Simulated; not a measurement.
Theory: DFT PBE, scalar-relativistic, plane waves, PAW. All cells share a 420 eV cutoff and Γ-centred k meshes spaced at most about 0.3 Å⁻¹ (about 0.25 or finer for metals, 2π included). No spin polarisation.

These are static total energies at zero pressure.

Compare these two cells of ZnCd₅O₆, each relaxed at this level.

A.

Space group P-4m2 (No. 115). a = 3.552 Å, b = 3.552 Å, c = 15.254 Å, α = 90.00°, β = 90.00°, γ = 90.00°
```csv
atom,site,symmetry,x,y,z
Zn,1b,-4m2,0.5000,0.5000,0.0000
Cd,2e,2mm.,0.0000,0.0000,0.8484
Cd,2f,2mm.,0.5000,0.5000,0.3259
Cd,1d,-4m2,0.0000,0.0000,0.5000
O,2g,2mm.,0.5000,0.0000,0.0644
O,2g,2mm.,0.0000,0.5000,0.2387
O,2g,2mm.,0.5000,0.0000,0.4129
```

B.

Space group Pmmm (No. 47). a = 3.303 Å, b = 4.724 Å, c = 10.001 Å, α = 90.00°, β = 90.00°, γ = 90.00°
| atom | site | symmetry | x | y | z |
| --- | --- | --- | --- | --- | --- |
| Zn | 1c | mmm | 0.0000 | 0.0000 | 0.5000 |
| Cd | 2q | mm2 | 0.0000 | 0.0000 | 0.8272 |
| Cd | 1f | mmm | 0.5000 | 0.5000 | 0.0000 |
| Cd | 2t | mm2 | 0.5000 | 0.5000 | 0.3390 |
| O | 2r | mm2 | 0.0000 | 0.5000 | 0.8313 |
| O | 1b | mmm | 0.5000 | 0.0000 | 0.0000 |
| O | 2s | mm2 | 0.5000 | 0.0000 | 0.3521 |
| O | 1g | mmm | 0.0000 | 0.5000 | 0.5000 |

Task: Which form is favoured at zero pressure, and by what margin per atom?

Result: A is lower, by 28 meV/atom. A has Zn and Cd ordered on zinc blende sites, space group P-4m2 (No. 115), 16.0 Å³/atom and no gap on its mesh; B has Zn and Cd ordered on rock salt sites, space group Pmmm (No. 47), 13.0 Å³/atom and no gap. Counting O atoms around Cd and Zn (those within 1.25 times the shortest such distance or 1.15 times the sum of covalent radii, 1.27 where that leaves under three), A has Zn 4, Cd 4 and B has Zn 6, Cd 6. The lower one is the more open, so pressure narrows the difference. Both come from invented guesses.

For metals, differences of a few meV/atom aren't resolved. The zero gap of P-4m2, Pmmm may come from the functional, which often closes small gaps. Cells relaxed within their symmetry can be saddle points.
